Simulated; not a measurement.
# ThIn₃ (AuCu3-type structure)

Computed with an electronic-structure code (plane waves, PAW, 500 eV cutoff): r²SCAN, scalar-relativistic, no spin polarisation, 8×8×8 k-mesh, Gaussian smearing of 0.05 eV. The datasets are the program's generated set soft_2.

```
Th In
1.0
     4.86735    0.00000    0.00000
     0.00000    4.86735    0.00000
     0.00000    0.00000    4.86735
Th In
1 3
Direct
  0.00000 0.00000 0.00000
  0.00000 0.50000 0.50000
  0.50000 0.50000 0.00000
  0.50000 0.00000 0.50000
```

The start was a prototype's sites filled with these elements; the Crystallography Open Database holds the compound in this structure.

The run above is the reference. The same cell was run again with other input settings; several of them aren't fit for production, so the rows show the settings' effect and aren't properties of the material.

```tsv
keys changed	outcome	ΔE (meV/atom)	P (GPa)	gap on the mesh (eV)	cell moment (μB)	largest force component (eV/Å)	SCF iterations	rough core-seconds	new warnings
none (reference)	converged	0.0	-5.1	metal	–	0.000	–	–	–
hamiltonian.xc: "r2scan" → "pbesol"; scf.convergence.dr2_threshold: 1e-06	converged	–	-6.9	metal	–	0.000	6	9	force scf threshold loose; stress scf threshold loose
basis.ecutwfc: 500 → "22.0 Ry"	converged	79.7	-5.0	metal	–	0.000	8	10	cutoff below recommended
basis.ecutwfc: 500 → "550 eV"; scf.occupations.method: "gaussian" → "methfessel_paxton"; scf.occupations.width: 0.05 → 0.2; basis.ecutrho_ratio: 4 → 9	converged	-0.7	-5.2	metal	–	0.000	8	30	–
scf.mixing.algorithm: "anderson"; scf.mixing.beta: 0.7; hamiltonian.xc: "r2scan" → "lda"	converged	–	-8.5	metal	–	0.000	7	9	–
scf.occupations.method: "gaussian" → "methfessel_paxton"; scf.occupations.width: 0.05 → 0.3; hamiltonian.xc: "r2scan" → "pbesol"	converged	–	-6.9	metal	–	0.000	6	9	–
hamiltonian.xc: "r2scan" → "pbesol"; scf.initial_density.chi_scale: 0.1	converged	–	-6.9	metal	–	0.000	9	12	–
basis.xc_grid: 3	converged	0.1	-5.1	metal	–	0.000	8	24	–
```

ΔE is the energy with the smearing extrapolated to zero. It is left out where the change alters the Hamiltonian or the spin treatment. The varied runs start from atomic densities (corrected by the program's trained start where that serves), with the default search for lower states unless a row changes it.

Task: What happens with these changes: kpoints.mp_grid.grid: [8, 8, 8] → [6, 6, 6]?

Result: outcome converged, ΔE (meV/atom) -1.8, P (GPa) -5.4, gap on the mesh (eV) metal, largest force component (eV/Å) 0.000, SCF iterations 7, rough core-seconds 11.

Task: What happens with these changes: hamiltonian.xc: "r2scan" → "lda"; scf.occupations.method: "gaussian" → "methfessel_paxton"; scf.occupations.width: 0.05 → 0.3?

Result: outcome converged, P (GPa) -8.5, gap on the mesh (eV) metal, largest force component (eV/Å) 0.000, SCF iterations 7, rough core-seconds 10.

At this volume the pressure is -5.1 GPa, so the search was stopped short, and this level's equilibrium lies at a smaller volume.

Of the reference: Spin–orbit coupling, which matters for such heavy elements, is left out.

Hardware used for the timed runs behind this: 4 threads of Arm Neoverse V1. The hosts were shared, and the program was a development build.
